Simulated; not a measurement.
The calculation used DFT PBE, scalar-relativistic, plane waves, PAW. Settings: cutoff 420 eV, Γ-centred meshes spaced at most about 0.3 Å⁻¹, and about 0.25 Å⁻¹ or finer for metals (2π included), Gaussian smearing. No spin polarisation.

These are static total energies at zero pressure.

Two forms of Mg3CdS2 were relaxed alike.

A.

Space group P6_3/mmc (No. 194). a = 3.621 Å, b = 3.621 Å, c = 21.553 Å, α = 90.00°, β = 90.00°, γ = 120.00°
```
atom  site  symmetry       x       y       z
  Mg    4f       3m.  0.6667  0.3333  0.8577
  Mg    2a      -3m.  0.0000  0.0000  0.0000
  Cd    2b      -6m2  0.0000  0.0000  0.2500
   S    4f       3m.  0.3333  0.6667  0.9290
```

B.

Space group P-3m1 (No. 164). a = 3.626 Å, b = 3.626 Å, c = 10.766 Å, α = 90.00°, β = 90.00°, γ = 120.00°
| atom | site | symmetry | x | y | z |
| --- | --- | --- | --- | --- | --- |
| Mg | 1b | -3m. | 0.0000 | 0.0000 | 0.5000 |
| Mg | 2d | 3m. | 0.3333 | 0.6667 | 0.2157 |
| Cd | 1a | -3m. | 0.0000 | 0.0000 | 0.0000 |
| S | 2d | 3m. | 0.3333 | 0.6667 | 0.6420 |

**Question.** Which would you expect to be lower, and how large is the difference?

**Answer.** B is lower, by 10 meV/atom. A has space group P6_3/mmc (No. 194), 20.4 Å³/atom and no gap on its mesh; B has space group P-3m1 (No. 164), 20.4 Å³/atom and no gap. In A, around Mg on a site of symmetry 3m lie 3 S at 2.59 Å, 3 Cd at 3.12 Å and 9 Mg at 3.62–3.71 Å; Cd has 6 Mg at 3.12 Å and 6 Cd at 3.62 Å; S has 6 Mg at 2.59 Å; 1 more site not described. In B, Mg on a site of symmetry -3m is surrounded by 6 S at 2.59 Å and 12 Mg at 3.63–3.71 Å; Cd has 6 Mg at 3.13 Å and 6 Cd at 3.63 Å; S is surrounded by 6 Mg at 2.59 Å; 1 more site not described. Both come from invented guesses.

For metals, differences of a few meV/atom aren't resolved. Cells relaxed within their symmetry can be saddle points.
